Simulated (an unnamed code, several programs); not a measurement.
An ordered 4-atom cell of Ga2PN on the wurtzite lattice (P3m1), relaxed with r2SCAN in the unnamed code (plane waves, PAW): space group P3m1 (No. 156), trigonal; a = 3.514 Å, c = 5.837 Å in the conventional setting, 15.60 Å³ an atom. Around N lie 4 Ga at 1.96–2.10 Å; around P lie 4 Ga at 2.25–2.35 Å; around Ga lie 1 N at 1.96 Å and 3 P at 2.25 Å; around Ga lie 3 N at 2.10 Å and 1 P at 2.35 Å. The cell was then scaled with its shape and fractional coordinates held, which makes it stiffer than a relaxed compression. Values at 0 K without nuclear motion; spin polarisation is off, and the phase may be a hypothetical one.

```csv
V (Å³/atom),E (meV/atom)
14.665,23.94
15.133,5.72
15.601,0.00
16.538,18.93
```

(1) Pass a cubic E = c₀ + c₁u + c₂u² + c₃u³, with u = V − 15.484 Å³, through these points.

(2) Where is the minimum, and what bulk modulus follows?

(3) Predict the energy and the pressure at the withheld volume, 16.070 Å³.

## Answers

(1) c₀ = 0.36, c₁ = -5.984, c₂ = 25.468, c₃ = -2.9137 (meV and Å³).

(2) dE/du = 0 at u = +0.120, so V₀ = 15.60 Å³. B = V₀ d²E/dV² = 15.60 × (2c₂ + 6c₃u) = 15.60 × 48.838 = 762 meV/Å³, and 1 meV/Å³ is 0.16022 GPa: 122 GPa. A third-order Birch-Murnaghan fit to all five points gives 15.61 Å³ and 121 GPa.

(3) With u = +0.586: E ≈ 5.01 meV and P = −dE/dV ≈ -3.34 GPa. The run gives 4.93 meV and, from its stress, -3.32 GPa.

Time and hardware: 5 of the runs behind this (r2SCAN single point; inputs of 4 atoms) took 2.2 to 2.5 s of wall time each (median 2.4 s), on 2 threads of AMD EPYC 9R45 (Zen 5). Launch command: `dft run input.yaml --threads 2 --pin off --max-ram 2764MiB --backend cpu --events-out ev --progress --plain --runs-dir out`. The hosts were shared with other jobs. The unnamed code was a development build.
